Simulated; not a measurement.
A single-point calculation of a 10-atom cell of AlBO₃ built on β-Ga2O3 with the program, at the level HSE06. The geometry is the r2SCAN minimum.

```yaml
crystal:
  lattice:
    - [5.0662474245, -1.4025406254, -1.0502315048]
    - [5.0662474245, 1.4025406254, -1.0502315048]
    - [-2.113854055, 0.0, 6.4202474336]
  atoms:
    - { symbol: Al, position: [0.6917111223, 0.6917111223, 0.1906669106] }
    - { symbol: B, position: [0.3147675619, 0.3147675619, 0.8264256087] }
    - { symbol: Al, position: [0.0094053684, 0.0094053684, 0.7011077758] }
    - { symbol: B, position: [0.9633068524, 0.9633068524, 0.2314502306] }
    - { symbol: O, position: [0.5519270206, 0.5519270206, 0.2761290748] }
    - { symbol: O, position: [0.4095782455, 0.4095782455, 0.7215382396] }
    - { symbol: O, position: [0.1677067411, 0.1677067411, 0.6778148378] }
    - { symbol: O, position: [0.8901941681, 0.8901941681, 0.3665140048] }
    - { symbol: O, position: [0.8612489792, 0.8612489792, 0.9829833587] }
    - { symbol: O, position: [0.1401539404, 0.1401539404, 0.0253699585] }
kpoints:
  mp_grid: { grid: [6, 6, 4] }
  band_path:
    path:
      - [0.0, 0.0, 0.0]
      - [-0.2744624712, 0.2744624712, 0.0]
      - [-0.7255375288, -0.2744624712, 0.0]
      - [-0.5, -0.5, 0.0]
      - [-0.5, -0.5, 0.5]
      - [-0.7442260585, -0.2557739415, 0.5]
      - [-0.2557739415, 0.2557739415, 0.5]
      - [0.0, 0.0, 0.5]
      - [-0.5, 0.0, 0.5]
    npoints: 1
hamiltonian:
  xc: hse06
scf:
  occupations: { method: fixed }
  n_extra_bands: 6
output:
  forces: true
  stress: true
  eigenvalues: true
  write_density: true
  write_potential: true
  elf: true
  volumetric_format: npy
```

Some lines of the output have been replaced by numbered gaps.
```
Pseudopotential: Al, paw, valence charge 3, recommended cutoff 420 eV (normal)
Pseudopotential: B, paw, valence charge 3, recommended cutoff 420 eV (normal)
Pseudopotential: O, paw, valence charge 6, recommended cutoff 420 eV (normal)
Functional definition: HSE06
Crystal: 10 atoms, lattice volume = 85.012 Å³
[1]
Bands: 30, of which v1, the nominal top of the filled ones, is band 24 counted from 1 (23 counted from 0)
[2]
[warm-up without exact exchange]
SCF 1 stopped early in 3 iterations: F = -4800.791035 eV  dr2 = 4.55e-4
[exact exchange on]
Exchange kernel: α = 0.2500, screened, ω = 0.2079 Å⁻¹, Wigner–Seitz truncation, v(0) = 1044.1839 eV·Å³, q-mesh 6×6×4
SCF 2 stopped early in 6 iterations: F = -4801.292811 eV  dr2 = 4.73e-6
hybrid outer 1: dexx = +1.895e-2 eV, tail = 3.43e-5 eV
SCF 3 converged in 6 iterations: F = -4801.292954 eV  dr2 = 1.67e-9
hybrid outer 2: dexx = +5.969e-7 eV, tail = 9.42e-9 eV, Δε = 1.30e-3 eV, ΔF = 5.05e-3 eV/Å
NSCF: frozen V_eff on 9 k-points
hybrid SCF converged: 2 outer / 12 inner (+3 warm-up)
Free energy (F): -4801.292954 eV
Fermi energy:    5.692202 eV
--- Forces (eV/Å), atoms counted from 1 ---
[3]
--- Stress (GPa, compression-positive) ---
       -1.387262       0.000000       0.214897
        0.000000      -1.320912       0.000000
        0.214903       0.000000      -0.977197
  P = ⅓ Tr σ = -1.2285 GPa (-12.285 kbar)
--- Band table (eV; the first three rows and the last of 47) ---
  k-point 0: bands = […, 3.0812, 4.2119, 4.4728, 4.8059, 5.4262, 5.6836, 11.8547, 13.4124, 13.8192, 14.9243, …]
  k-point 1: bands = […, 3.2613, 3.8410, 4.4546, 4.7381, 5.1307, 5.6386, 12.1570, 13.4596, 14.0970, 14.8649, …]
  k-point 2: bands = […, 3.2451, 3.8454, 4.3902, 4.4357, 4.9379, 5.5922, 12.3986, 13.7058, 14.4122, 14.7282, …]
  k-point 46: bands = […, 3.0550, 3.8387, 4.1891, 4.4444, 5.3063, 5.6922, 13.0951, 13.6187, 14.2368, 14.9206, …]
```

**Question.** What stood in the gaps? They hold the forces, the symmetry found, cutoff and plane waves at Γ.

**Answer.**
```
[1]
Basis set: ecut = 420 eV, 1661 PW (Γ), FFT grids on a1−a2, a2, a1+a3
[2]
Symmetry: 2 space group operations
Space group: Cm (ITA 8)
[3]
  atom   1  Al    -0.01044      0.00000    -0.08545
  atom   2  B       0.01039      0.00000      0.07319
  atom   3  Al      0.02674      0.00000      0.03806
  atom   4  B       0.03485      0.00000    -0.03603
  atom   5  O     -0.13234      0.00000    -0.04380
  atom   6  O     -0.04266      0.00000      0.05861
  atom   7  O       0.06038      0.00000      0.08603
  atom   8  O       0.03851      0.00000    -0.11037
  atom   9  O       0.01717      0.00000    -0.05082
  atom  10  O     -0.00271      0.00000      0.07031
```

Levels at the listed points, from bands.tsv (eV from the Fermi energy, bands near the gap, counted from 0):
```tsv
# k_distance	band_19	band_20	band_21	band_22	band_23	band_24	band_25	band_26	band_27
# fermi_ev = 5.692202
# [0, 0, 0] at k_distance = 0.000000
# [-0.2744624712, 0.2744624712, 0] at k_distance = 1.229553
# [-0.7255375288, -0.2744624712, 0] at k_distance = 1.963706
# [-0.5, -0.5, 0] at k_distance = 2.974082
# [-0.5, -0.5, 0.5] at k_distance = 3.510418
# [-0.7442260585, -0.2557739415, 0.5] at k_distance = 4.604516
# [-0.2557739415, 0.2557739415, 0.5] at k_distance = 5.307095
# [0, 0, 0.5] at k_distance = 6.452926
# [-0.5, 0, 0.5] at k_distance = 7.626407
# levels_relative_to = fermi_ev
0.000	-1.480	-1.219	-0.886	-0.266	-0.009	6.162	7.720	8.127	9.232
1.230	-2.332	-2.122	-1.594	-1.299	-0.720	8.158	8.679	10.721	11.237
1.964	-2.332	-2.122	-1.594	-1.299	-0.720	8.158	8.679	10.721	11.237
2.974	-2.046	-1.267	-1.202	-0.608	-0.083	7.300	7.793	8.774	9.646
3.510	-1.853	-1.503	-1.248	-0.386	0.000	7.403	7.927	8.545	9.228
4.605	-2.332	-2.039	-1.598	-1.405	-0.682	8.338	8.963	10.190	11.334
5.307	-2.332	-2.039	-1.598	-1.405	-0.682	8.338	8.963	10.190	11.334
6.453	-1.847	-1.302	-1.256	-0.754	-0.100	6.706	8.014	8.720	9.036
7.626	-2.358	-2.039	-1.868	-1.241	-0.679	8.662	8.888	10.113	11.165
```
In order the rows are Γ, C, C₂, Y₂, M₂, D, D₂, A, L₂.

With HSE06 the valence top lies at M₂ and the conduction bottom at Γ, 6.16 eV higher; the smallest vertical gap, at Γ, is 6.17 eV. Least and direct gap differ so little that the kind isn't settled. The mean pressure at these positions is -1.2 GPa, compression counted positive. (The program warns that its thresholds are loose for a hybrid's stress.) The largest force is 0.14 eV/Å.

Command: `dft run input.yaml --threads 4 --pin off --max-ram 6451MiB --backend cpu --events-out ev --progress --plain --runs-dir out`.

**Question.** It ran on 4 threads of Arm Neoverse V2, with other jobs on the host. About how long did it take, and how much host memory at the peak?

**Answer.** About 2.9 min, with a peak of 3.2 GiB.

These are computed values for a spin-unpolarised cell that may be hypothetical; none is a measurement.
